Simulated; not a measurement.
## Trial structures of In2SiS: starts and ends

Level of theory: DFT PBE, scalar-relativistic, plane waves, PAW. Settings: cutoff 420 eV, Γ-centred meshes spaced at most about 0.3 Å⁻¹, and about 0.25 Å⁻¹ or finer for metals (2π included), Gaussian smearing. No spin polarisation in the final relaxations.

Each guess was relaxed in cell and atoms at zero pressure, within the symmetry of its start. All energies are static (0 K, no zero-point motion). Coordination counts S or Si atoms around In (for each partner element, those within 1.25 times its shortest distance or 1.15 times the sum of covalent radii, where it is the nearest in units of that sum or under 1.3; a plus sign parts groups by distance over the sum of covalent radii; the shortest distance is added where it exceeds 1.18 times the sum of covalent radii; a slash parts the counts of unlike sites).

```csv
guess,made from,start group,V start (Å³/atom),end group,V end (Å³/atom),coordination at the end,gap on mesh (eV),E over the lowest end (meV/atom)
1,random cell,P6/mmm,22.0,P6/mmm,27.8,In 3 from 3.0 Å,0,158
2,random cell,P-6m2,23.0,P-6m2,22.7,In 6,0,0
3,CaCuO2 type,P4/mmm,19.9,P4/mmm,22.9,In 2+4,0,65
4,CdCN2 type,R-3m,20.8,R-3m,28.8,In 1+3,0,128
5,random cell,P-6m2,27.6,?,?,?,?,?
6,CrCoPt2 type,P4/mmm,22.6,P4/mmm,21.3,In 8 from 3.0 Å,0,103
```

Guess 5 as it starts:

```cif
data_structure
_symmetry_space_group_name_H-M 'P-6m2'
_symmetry_Int_Tables_number 187
_cell_length_a 4.4314
_cell_length_b 4.4314
_cell_length_c 6.4850
_cell_angle_alpha 90.000
_cell_angle_beta 90.000
_cell_angle_gamma 120.000
_cell_volume 110.28
loop_
_atom_site_label
_atom_site_type_symbol
_atom_site_symmetry_multiplicity
_atom_site_Wyckoff_symbol
_atom_site_fract_x
_atom_site_fract_y
_atom_site_fract_z
_atom_site_occupancy
In1 In 1 c 0.33333 0.66667 0.00000 1
In2 In 1 a 0.00000 0.00000 0.00000 1
Si1 Si 1 b 0.00000 0.00000 0.50000 1
S1 S 1 f 0.66667 0.33333 0.50000 1
```

Question: Predict the end of this guess and its energy over the lowest end.

Answer: It ends in space group P-6m2 (No. 187), with a = 4.751 Å, c = 5.574 Å, 27.2 Å³/atom and no gap. It lies 0.36 eV/atom over the lowest end, above guess 1 and so the highest of the set. Counting S or Si atoms around In, this end has In 2/6 from 3.9 Å and the lowest (guess 2) has In 6.

```cif
data_structure
_symmetry_space_group_name_H-M 'P-6m2'
_symmetry_Int_Tables_number 187
_cell_length_a 4.7514
_cell_length_b 4.7514
_cell_length_c 5.5743
_cell_angle_alpha 90.000
_cell_angle_beta 90.000
_cell_angle_gamma 120.000
_cell_volume 108.98
loop_
_atom_site_label
_atom_site_type_symbol
_atom_site_symmetry_multiplicity
_atom_site_Wyckoff_symbol
_atom_site_fract_x
_atom_site_fract_y
_atom_site_fract_z
_atom_site_occupancy
In1 In 1 c 0.33333 0.66667 0.00000 1
In2 In 1 a 0.00000 0.00000 0.00000 1
Si1 Si 1 b 0.00000 0.00000 0.50000 1
S1 S 1 f 0.66667 0.33333 0.50000 1
```

Formation energies are uncorrected and refer to the elements' standard structures at the same level.

Question: Is the lowest end bound against the elements?

Answer: No: its formation energy is +0.09 eV/atom. The separate elements lie lower, so it is unstable against them.

A magnetic state wasn't ruled out in cells without spin, among them P-6m2 at 27.2 Å³/atom. The reference form of S is held partly by dispersion forces, which this level lacks. Cells relaxed within their symmetry can be saddle points. A lower structure may well exist outside this small set. Some structure types and database cells were kept out of the candidates from the start, so a known form may be missing.

Cost: 6 of the runs behind this (PBE cell relaxation; inputs of 4 atoms) took 63 s to 2 min of wall time each (median 84 s), on one thread of Arm Neoverse V2. Launch command: `dft run input.yaml --threads 1 --pin off --max-ram 2560MiB --backend cpu --events-out ev --progress --plain --runs-dir out`. The hosts were shared, and the program was a development build.
